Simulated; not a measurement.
## TiTe: phonons across the zone

Method: DFT PBE, scalar-relativistic, plane waves, PAW. Cutoff 420 eV, 12×12×6 k-points (Γ-centred), Fermi-Dirac smearing of 0.15 eV. No spin polarisation. Phonons by linear response, acoustic sum rule imposed.

Relaxed structure:
```yaml
crystal:
  lattice:
    - [3.71547, 0.00000, 0.00000]
    - [-1.85773, 3.21769, 0.00000]
    - [0.00000, 0.00000, 7.21292]
  atoms:
    - { symbol: Ti, position: [0.00000, 0.00000, 0.50000] }
    - { symbol: Ti, position: [0.00000, 0.00000, 0.00000] }
    - { symbol: Te, position: [0.66667, 0.33333, 0.25000] }
    - { symbol: Te, position: [0.33333, 0.66667, 0.75000] }
```

The cell was relaxed from a distorted copy of a database structure. In a metal, frequencies and elastic constants depend on the k mesh and the smearing, soft modes and shear constants most. Spin–orbit coupling is left out, which matters for heavy elements. The q mesh is coarse, so values between its points are rough.

Force constants from linear response on a 2×2×1 q mesh.

Path: Γ–M–K–Γ–A–L–H–A | L–M | H–K. Only the points of the 2×2×1 mesh were computed; the rest is interpolation, which is rough on so few points. At q = (0.000, -0.500, 0.000) a computed mode is imaginary, 50i cm⁻¹, so the cell is unstable at this level. Distance along the path (Å⁻¹), then the branches (cm⁻¹, negative for imaginary):
```
0.000  0 0 0 124 124 154 198 198 211 212 212 232
0.244  32 49 50 123 124 143 194 197 208 211 212 234
0.488  58 86 92 114 121 125 184 195 196 207 214 240
0.732  35 74 111 128 129 133 175 179 193 203 216 244
0.976  -50 78 110 130 141 156 162 170 192 201 216 247
1.117  -41 82 110 129 137 159 160 171 190 199 217 247
1.258  26 94 108 125 127 156 166 173 187 196 217 247
1.399  64 106 107 110 122 152 175 176 183 190 217 247
1.540  90 90 105 116 116 149 179 179 183 183 217 247
1.822  64 99 109 114 115 151 174 178 184 196 217 246
2.104  72 97 98 101 117 131 183 191 191 205 215 241
2.386  37 56 57 122 124 139 193 197 206 210 212 235
2.667  0 0 0 124 124 154 198 198 211 212 212 232
2.776  22 22 30 120 120 151 199 199 212 212 212 232
2.885  44 44 58 112 112 142 202 202 211 211 214 230
2.994  64 64 85 99 99 128 204 204 210 210 218 226
3.103  83 83 83 83 108 108 207 207 207 207 222 222
3.347  79 79 86 86 120 120 198 198 206 206 225 225
3.591  78 78 95 95 135 135 181 181 202 202 229 229
3.835  79 79 102 102 137 137 171 171 199 199 233 233
4.079  78 78 106 106 134 134 170 170 197 197 234 234
4.220  77 77 110 110 134 134 169 169 196 196 234 234
4.361  76 76 118 118 135 135 165 165 195 195 234 234
4.502  77 77 124 124 138 138 159 159 193 193 234 234
4.643  77 77 125 125 142 142 154 154 193 193 234 234
4.925  74 74 125 125 132 132 165 165 195 195 234 234
5.207  74 74 105 105 136 136 177 177 200 200 230 230
5.489  78 78 88 88 122 122 196 196 205 205 226 226
5.770  83 83 83 83 108 108 207 207 207 207 222 222
5.825  66 89 101 111 130 138 170 171 196 198 231 237
5.934  34 91 106 120 125 147 166 172 195 199 225 241
6.043  -34 83 112 126 130 155 162 171 193 200 220 245
6.152  -49 79 110 130 139 157 161 170 192 201 217 246
6.206  77 77 125 125 142 142 154 154 193 193 234 234
6.315  79 79 117 134 136 136 160 160 192 192 229 240
6.424  82 82 111 128 128 141 167 167 190 190 223 243
6.533  87 87 106 120 120 147 174 174 186 186 219 246
6.641  90 90 105 116 116 149 179 179 183 183 217 247
```

The PBE phonon run behind this took 9.9 min (wall time) on one thread of Intel Xeon at 2.7 GHz, with a peak memory of 1.8 GiB. Launch command: `dft run input.yaml --threads 1 --pin off --max-ram 2560MiB --backend cpu --events-out ev --progress --plain --runs-dir out`. The host was shared, and the program was a development build.
